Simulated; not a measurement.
**TiSe2: the cell at several levels of theory**

One table from this session's results is given with a row withheld; the runs are named, their logs left out.

The runs shown are made with an electronic-structure code. PAW datasets, plane waves, zero pressure. (Calculated; spin-unpolarised; the phase may be known or hypothetical.)

### The structure to begin with

In-plane lattice: a = 4.116 Å, b = 4.116 Å, γ = 120.0°; thickness between the outer nuclei 3.35 Å. Around Ti lie 6 Se at 2.91 Å; around Se lie 3 Ti at 2.91 Å.

Structure file:

```
Ti Se
1.0
     4.11621    0.00000    0.00000
    -2.05810    3.56474    0.00000
     0.00000    0.00000   18.00000
Ti Se
1 2
Direct
  0.00000 0.00000 0.50000
  0.33333 0.66667 0.59292
  0.66667 0.33333 0.40708
```
Periodic in the plane only; c spans the vacuum.

The first run:

input.yaml reads:

```yaml
crystal:
  lattice:
    - [4.11620654, 0.0, 0.0]
    - [-2.05810327, 3.5647394309, 0.0]
    - [0.0, 0.0, 18.0]
  atoms:
    - { symbol: Ti, position: [0.0, 0.0, 0.5] }
    - { symbol: Se, position: [0.3333333333, 0.6666666667, 0.5929206249] }
    - { symbol: Se, position: [0.6666666667, 0.3333333333, 0.4070793751] }
  periodic: [true, true, false]
kpoints:
  mp_grid: { grid: [6, 6, 1] }
hamiltonian:
  xc: pbe
scf:
  occupations: { method: fermi_dirac, width: 0.02 }
relax:
  f_tol: 0.005
  cell: {}
output:
  write_density: true
  write_potential: true
  elf: true
  volumetric_format: npy
```

Among the steps run: Relaxation with PBE; r2SCAN: cell and atoms; Relaxing with PBEsol; Relaxation with LDA; Relaxing with HSE06.

One of the session's tables, all rows but one given; the rest of the session is left out.

| level | a (Å) | area (Å²/atom) |
| --- | --- | --- |
| PBE | 3.532 | 3.601 |
| r2SCAN | 3.556 | 3.651 |
| PBEsol | ? | ? |
| LDA | 3.423 | 3.382 |
| HSE06 | 3.562 | 3.663 |

Estimate the missing values for PBEsol.

The run gave: a (Å): 3.458; area (Å²/atom): 3.451. In the column «a (Å)» it lies between LDA (3.423) and PBE (3.532).

From the start to the first minimum the area moved by -26.4 %. LDA gives the smallest cell and HSE06 the largest; they differ by 8.3 % in area, a mean of 4.1 % in length. LDA's area lies 6.1 % below PBE's. The meshes differ: PBE 6×6×1, r2SCAN 12×12×1, PBEsol 12×12×1, LDA 12×12×1, HSE06 6×6×1.

Caveats from the session: Warnings in the runs' records: band table not solved further, slab cell height set, xc potential rough in thin density.

Wall-clock times with 3 atoms in the input: LDA relaxation, 7.1 s; r2SCAN relaxation, 8.3 s; PBE relaxation, 8.8 s; PBEsol relaxation, 12 s; HSE06 relaxation, 73 s. They ran on one NVIDIA H100 GPU, with 2 threads of AMD EPYC 7R13 (Zen 3). The times give a sense of scale, and aren't a controlled comparison. The hosts were shared with other jobs. The program was a development build.
